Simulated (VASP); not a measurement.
# VN: work function with PBE

VN, a slab with vacuum:

```
V N
1.0
     2.91249    0.00000    0.00000
     0.00000    2.91249    0.00000
     0.00000    0.00000   30.00338
V N
4 4
Direct
  0.00000 0.00000 0.39704
  0.50000 0.50000 0.46295
  0.00000 0.00000 0.53500
  0.50000 0.50000 0.59719
  0.50000 0.50000 0.39704
  0.00000 0.00000 0.46294
  0.50000 0.50000 0.53346
  0.00000 0.00000 0.60562
```

The cell was built by a generator and needn't be a form met in nature.

```
Program                : VASP 6.6.1
Task                   : work function
Functional             : PBE
Potentials or basis    : VASP PAW PBE potentials, release 64 (V_sv, N)
Cutoff                 : 520 eV
k mesh                 : 11 × 11 × 1
Occupations            : methfessel-paxton, width 0.1 eV
Spin                   : no spin polarisation
Dipole correction      : yes
Further INCAR settings : ALGO = Normal; EDIFF = 1e-06
```

```
Largest force                   : 1.831 eV/Å
Band gap on the k mesh          : none (metal or under the smearing width)
Work function of the upper face : 3.84 eV
Work function of the lower face : 3.42 eV
```

Forces in eV/Å, atoms in the order of the input:
```
V    0.000  0.000  1.831
V    0.000  0.000 -0.010
V    0.000  0.000  0.004
V    0.000  0.000 -0.007
N    0.000  0.000 -1.820
N    0.000  0.000 -0.003
N    0.000  0.000  0.003
N    0.000  0.000  0.003
```

Levels at points of the mesh, in eV from the Fermi level:
```
           k point  band 33  band 34  band 35  band 36  band 37  band 38  band 39  band 40
(0.00, 0.00, 0.00)    -2.26    -2.26    -2.00    -1.53    -0.83    -0.83    -0.45    -0.32
```

Run time: 2.9 min on 2 MPI ranks on Intel(R) Xeon(R) 6975P-C (Granite Rapids), on a shared host, peak memory 0.45 GiB a rank.

Caveat: the run has no spin polarisation. With open d or f shells a metallic result of PBE can be an artefact of self-interaction; +U or a hybrid may open a gap.
